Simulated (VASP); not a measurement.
# LaB6 in VASP: notebook, part 2 of 2

VASP 6.6.1.

### Step 4. Single point, PBE

The input, INCAR:

```
SYSTEM = LaB6
PREC = Accurate
ENCUT = 520
EDIFF = 1E-6
ISMEAR = 1
SIGMA = 0.15
LREAL = .FALSE.
LASPH = .TRUE.
NELM = 100
ALGO = Normal
ISIF = 2
LWAVE = .FALSE.
LCHARG = .FALSE.
GGA = PE
NBANDS = 24
```

The input, KPOINTS:

```
Automatic mesh
0
G
  4 4 1
  0 0 0
```

The input, POSCAR:

```
LaB6
1.0
    4.1990350000      0.0000000000      0.0000000000
   -0.0996090000      4.1425060000      0.0000000000
    0.0000000000      0.0000000000     13.4343130000
La B
1 6
Direct
   -0.0050903277      0.0113095793      0.2746881065
    0.1542402490      0.4727203775      0.1417337827
    0.7959577175      0.5248151723      0.1312659605
    0.5068229979      0.2584556305      0.1536194668
    0.6218558027      0.8878743929      0.1313414389
    0.4511102444      0.5489534596      0.0784678755
    0.4972902292      0.5140306375      0.2491170185
```

Potentials or basis: VASP PAW PBE potentials, release 64 (La, B).

Run with:

```sh
cat potpaw_PBE.64/La/POTCAR potpaw_PBE.64/B/POTCAR > POTCAR
mpirun -np 1 vasp_std > vasp.out
```

OUTCAR:

```text
SYSTEM = LaB6
   PREC = Accurate
   ENCUT = 520
   EDIFF = 1E-6
   ISMEAR = 1
   LREAL = .FALSE.
   LASPH = .TRUE.
   NELM = 100
   ISIF = 2
   GGA = PE

 ion  position               nearest neighbor table
   1  0.995  0.011  0.275-   5 2.53   2 2.69   4 2.83   4 2.87   3 2.90   7 2.92
   2  0.154  0.473  0.142-   3 1.53   6 1.54   4 1.75   7 2.04   1 2.69
   3  0.796  0.525  0.131-   2 1.53   6 1.62   4 1.65   5 1.69   7 2.02   1 2.90
   4  0.507  0.258  0.154-   6 1.59   5 1.65   3 1.65   7 1.66   2 1.75   1 2.83   1 2.87
   5  0.622  0.888  0.131-   4 1.65   3 1.69   6 1.72   1 2.53
   6  0.451  0.549  0.078-   2 1.54   4 1.59   3 1.62   5 1.72
   7  0.497  0.514  0.249-   4 1.66   3 2.02   2 2.04   1 2.92
[... 467 lines left out ...]
  Total        7.1677116      5.8348649     -0.3589031      1.4964585     -0.5336129     -0.4596632
  in kB       49.1431513     40.0049089     -2.4607061     10.2599951     -3.6585482     -3.1515355
  external PRESSURE =      28.8957847 kB  Pullay stress =       0.0000000 kB

 VOLUME and BASIS-vectors are now :
 -----------------------------------------------------------------------------
  energy-cutoff  :      520.00
  volume of cell :      233.68
      direct lattice vectors                 reciprocal lattice vectors
     4.199035000  0.000000000  0.000000000     0.238149956  0.005726456  0.000000000
    -0.099609000  4.142506000  0.000000000     0.000000000  0.241399771  0.000000000
     0.000000000  0.000000000 13.434313000     0.000000000  0.000000000  0.074436259

 POSITION                                       TOTAL-FORCE (eV/Angst)
 -----------------------------------------------------------------------------------
      4.17653      0.04685      3.69025         0.466184      0.262982      0.354419
      0.60057      1.95825      1.90410         1.941511     -0.347374      0.924707
      3.28998      2.17405      1.76347        -1.108591      1.313599      1.061901
      2.10242      1.07065      2.06377        -0.182062     -3.760369      0.034318
      2.52275      3.67802      1.76448        -2.091835     -1.214643     -0.058159
      1.83955      2.27404      1.05416         1.360389      2.526371     -1.122369
      2.03694      2.12938      3.34672        -0.385596      1.219435     -1.194817
 -----------------------------------------------------------------------------------
    total drift:                               -0.000097      0.000086      0.000114

  FREE ENERGIE OF THE ION-ELECTRON SYSTEM (eV)
  ---------------------------------------------------
  free  energy   TOTEN  =       -42.1222396032 eV

  energy  without entropy=      -42.1206575088  energy(sigma->0) =      -42.12171224
```

OSZICAR:

```text
N       E                     dE             d eps       ncg     rms          rms(c)
DAV:   1     0.296124466696E+03    0.29612E+03   -0.10258E+04   480   0.108E+03
DAV:   2     0.664051884881E+01   -0.28948E+03   -0.26518E+03   736   0.246E+02
DAV:   3    -0.466367125995E+02   -0.53277E+02   -0.52647E+02   552   0.142E+02
[... 15 lines left out ...]
DAV:  19    -0.421222297183E+02   -0.98439E-05   -0.43643E-06   568   0.106E-02    0.143E-03
DAV:  20    -0.421222341353E+02   -0.44170E-05   -0.13075E-06   616   0.721E-03    0.105E-03
DAV:  21    -0.421222380525E+02   -0.39172E-05   -0.10927E-06   560   0.440E-03    0.429E-04
DAV:  22    -0.421222391002E+02   -0.10477E-05   -0.18383E-07   504   0.258E-03    0.256E-04
DAV:  23    -0.421222396032E+02   -0.50301E-06   -0.21787E-07   488   0.192E-03
   1 F= -.42122240E+02 E0= -.42121712E+02  d E =-.158209E-02
```

stdout:

```text
POSCAR found type information on POSCAR LaB
 POSCAR found :  2 types and       7 ions
 scaLAPACK will be used
 LDA part: xc-table for (Slater+PW92), standard interpolation
 POSCAR, INCAR and KPOINTS ok, starting setup
 FFT: planning ... GRIDC
 FFT: planning ... GRID_SOFT
 FFT: planning ... GRID
 WAVECAR not read
 entering main loop
```

Run time: 48 s. Hardware: 1 thread of Intel Xeon 6975P-C (Granite Rapids), shared host; peak memory 0.32 GiB.

What came out:

```
Free energy            : -42.1222 eV
Largest force          : 3.765 eV/Å
Band gap on the k mesh : none (metal or under the smearing width)
```

Forces on the atoms (eV/Å):
```
La   0.466  0.263  0.354
B    1.942 -0.347  0.925
B   -1.109  1.314  1.062
B   -0.182 -3.760  0.034
B   -2.092 -1.215 -0.058
B    1.360  2.526 -1.122
B   -0.386  1.219 -1.195
```

Levels at points of the mesh, in eV from the Fermi level:
```
           k point  band 11  band 12  band 13  band 14  band 15  band 16  band 17  band 18  band 19  band 20
(0.00, 0.00, 0.00)    -2.87    -2.01    -1.38    -1.12    -0.05     0.09     0.50     1.32     1.52     1.71
(0.50, 0.00, 0.00)    -3.81    -2.61    -2.36    -1.87    -0.41     0.87     1.16     1.59     1.87     1.93
(0.00, 0.50, 0.00)    -3.07    -2.33    -2.13    -1.82    -0.13     0.95     1.37     1.52     1.84     1.94
(0.50, 0.50, 0.00)    -2.96    -2.78    -2.36    -1.24     0.84     1.35     1.46     1.81     1.84     1.91
```

Caveat: the k mesh is coarse (spacing up to 0.38 Å⁻¹), so the values aren't converged. Spin-orbit coupling is left out, which matters for the levels of La.

### Step 5. Molecular dynamics, PBE

The input, INCAR:

```
SYSTEM = LaB6
PREC = Accurate
ENCUT = 520
EDIFF = 1E-5
ISMEAR = 1
SIGMA = 0.15
LREAL = .False.
LASPH = .True.
NELM = 100
ALGO = Fast
ISIF = 2
LWAVE = .False.
LCHARG = .False.
GGA = PE
NBANDS = 24
IBRION = 0
NSW = 40
POTIM = 3.0
TEBEG = 2000.0
TEEND = 2000.0
ISYM = 0
NELMIN = 4
RANDOM_SEED = 50110 0 0
MDALGO = 2
SMASS = 0
```

The input, KPOINTS:

```
Automatic mesh
0
Gamma
  4 4 1
  0 0 0
```

The input, POSCAR:

```
LaB6
1.0
    4.1990350000      0.0000000000      0.0000000000
   -0.0996090000      4.1425060000      0.0000000000
    0.0000000000      0.0000000000     13.4343130000
La B
1 6
Direct
    0.0023760000      0.0195340000      0.2833380000
    0.1892350000      0.5137710000      0.1448050000
    0.7738080000      0.5025380000      0.1335960000
    0.4766630000      0.2268100000      0.1171920000
    0.4679920000      0.8352300000      0.1191170000
    0.4872410000      0.4890680000      0.0343560000
    0.5363980000      0.5337500000      0.2253310000
```

Run with:

```sh
cat potpaw_PBE.64/La/POTCAR potpaw_PBE.64/B/POTCAR > POTCAR
mpirun -np 1 vasp_std > vasp.out
```

It took 19 min on 1 thread of Intel Xeon 6975P-C (Granite Rapids), shared host; peak memory 0.41 GiB.

The path:
| step | potential energy change (eV) | largest force (eV/Å) | pressure (GPa) | volume (Å³) | temperature (K) |
| --- | --- | --- | --- | --- | --- |
| 1 | 0.0000 | 4.0898 | -1.93 | 233.68 | 1977 |
| 2 | 0.1826 | 5.8895 | -0.29 | 233.68 | 1809 |
| 3 | -0.0003 | 5.3798 | 0.54 | 233.68 | 2043 |
| 4 | -0.5071 | 4.7998 | 0.36 | 233.68 | 2622 |
| 5 | -0.6029 | 3.8541 | 0.29 | 233.68 | 2719 |
| 6 | -0.2533 | 5.7828 | 0.84 | 233.68 | 2279 |
| 7 | -0.1073 | 6.7354 | 1.53 | 233.68 | 2051 |
| 8 | -0.2847 | 4.8181 | 2.15 | 233.68 | 2156 |
| 9 | -0.1283 | 4.3331 | 3.12 | 233.68 | 1889 |
| 10 | 0.3399 | 6.2935 | 3.98 | 233.68 | 1311 |
| 11 | 0.3349 | 6.6661 | 3.65 | 233.68 | 1275 |
| 12 | 0.0152 | 3.7442 | 2.56 | 233.68 | 1595 |
| 13 | 0.0620 | 5.6916 | 1.91 | 233.68 | 1576 |
| 14 | -0.0540 | 5.7773 | 1.51 | 233.68 | 1726 |
| 15 | -0.4478 | 3.6236 | 1.37 | 233.68 | 2152 |
| 16 | -0.3796 | 4.3034 | 2.20 | 233.68 | 2056 |
| 17 | -0.0055 | 7.1086 | 3.40 | 233.68 | 1639 |
| 18 | -0.2106 | 6.5003 | 3.51 | 233.68 | 1875 |
| 19 | -0.8364 | 3.5389 | 2.62 | 233.68 | 2588 |
| 20 | -0.9834 | 2.5764 | 2.02 | 233.68 | 2728 |
| 21 | -0.4655 | 3.5733 | 2.29 | 233.68 | 2055 |
| 22 | 0.1523 | 5.0674 | 2.94 | 233.68 | 1262 |
| 23 | 0.3466 | 4.4372 | 3.38 | 233.68 | 994 |
| 24 | 0.0784 | 3.9177 | 3.48 | 233.68 | 1303 |
| 25 | -0.2959 | 3.4680 | 3.58 | 233.68 | 1750 |
| 26 | -0.3499 | 3.8511 | 4.03 | 233.68 | 1823 |
| 27 | -0.1048 | 5.5994 | 4.63 | 233.68 | 1566 |
| 28 | -0.1023 | 5.3934 | 4.70 | 233.68 | 1578 |
| 29 | -0.3466 | 4.6351 | 4.34 | 233.68 | 1878 |
| 30 | -0.4071 | 4.4312 | 4.14 | 233.68 | 1999 |
| 31 | -0.3439 | 4.2625 | 4.09 | 233.68 | 1958 |
| 32 | -0.2978 | 4.5044 | 4.01 | 233.68 | 1928 |
| 33 | -0.3320 | 4.5905 | 3.72 | 233.68 | 2010 |
| 34 | -0.5551 | 5.5798 | 3.04 | 233.68 | 2315 |
| 35 | -0.8639 | 4.0325 | 2.05 | 233.68 | 2699 |
| 36 | -0.9164 | 3.7063 | 1.27 | 233.68 | 2756 |
| 37 | -0.6403 | 5.0227 | 0.93 | 233.68 | 2398 |
| 38 | -0.3343 | 4.9697 | 0.69 | 233.68 | 1982 |
| 39 | -0.1715 | 3.6448 | 0.31 | 233.68 | 1720 |
| 40 | 0.0134 | 3.8496 | 0.00 | 233.68 | 1456 |

Caveat: the k mesh is coarse (spacing up to 0.38 Å⁻¹), so the values aren't converged. The run has no spin-orbit coupling, so splittings on La are missing.
